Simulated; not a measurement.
Method: DFT PBE, scalar-relativistic, plane waves, PAW, and for the lanthanide a 4f-in-core norm-conserving potential. Several structures of Er₄Br were relaxed, and the powder pattern of one of them was computed from 10° to 70° in 2θ (λ = 1.5406 Å; lines under 1 % are left out).

Cu Kα1 powder pattern (kinematic, no thermal factors).
```
2θ (°)  relative intensity
 16.98                   8
 19.86                   1
 24.10                   3
 31.43                 100
 31.87                  24
 34.35                   1
 36.33                   3
 38.55                  22
 40.35                   1
 47.24                   4
 49.36                   5
 50.86                  20
 52.58                   5
 53.72                   7
 55.66                   3
 56.51                  19
 59.97                   6
 62.81                   6
 65.33                   5
 65.59                   4
 66.61                   3
 67.83                   1
```

**Question.** Which structure gives it?
A.

```
Er Br
1.0
    -3.68932    3.68932    2.80557
     3.68932   -3.68932    2.80557
     3.68932    3.68932   -2.80557
Er Br
4 1
Direct
  0.63836 0.16176 0.80012
  0.83824 0.63836 0.47659
  0.36164 0.83824 0.19988
  0.16176 0.36164 0.52341
  0.00000 0.00000 0.00000
```

B.

```
Er Br
1.0
    -2.80630    2.80630    4.68533
     2.80630   -2.80630    4.68533
     2.80630    2.80630   -4.68533
Er Br
4 1
Cartesian
  0.0000 2.8063 0.0000
  2.8063 0.0000 0.0000
  0.0000 0.0000 1.9186
  0.0000 0.0000 7.4520
  0.0000 0.0000 4.6853
```

C.

```
Er Br
1.0
     3.98361   -5.29170    0.00000
     3.98361    5.29170    0.00000
     0.00000    0.00000    3.54374
Er Br
4 1
Direct
  0.76963 0.23037 0.50000
  0.20474 0.20474 0.00000
  0.79526 0.79526 0.00000
  0.23037 0.76963 0.50000
  0.50000 0.50000 0.50000
```

**Answer.** A. Its strongest line, at 2θ = 31.43°, has d = λ/(2 sin θ) = 2.844 Å and is the (2 1 1) reflection of the conventional I4/m cell with a = 7.379 Å, c = 5.611 Å. The others have their strongest lines at 29.5° (B); 33.8° (C).

The cells needn't be stable.

The lanthanide is trivalent by construction, without f bands, f moments or other valences.
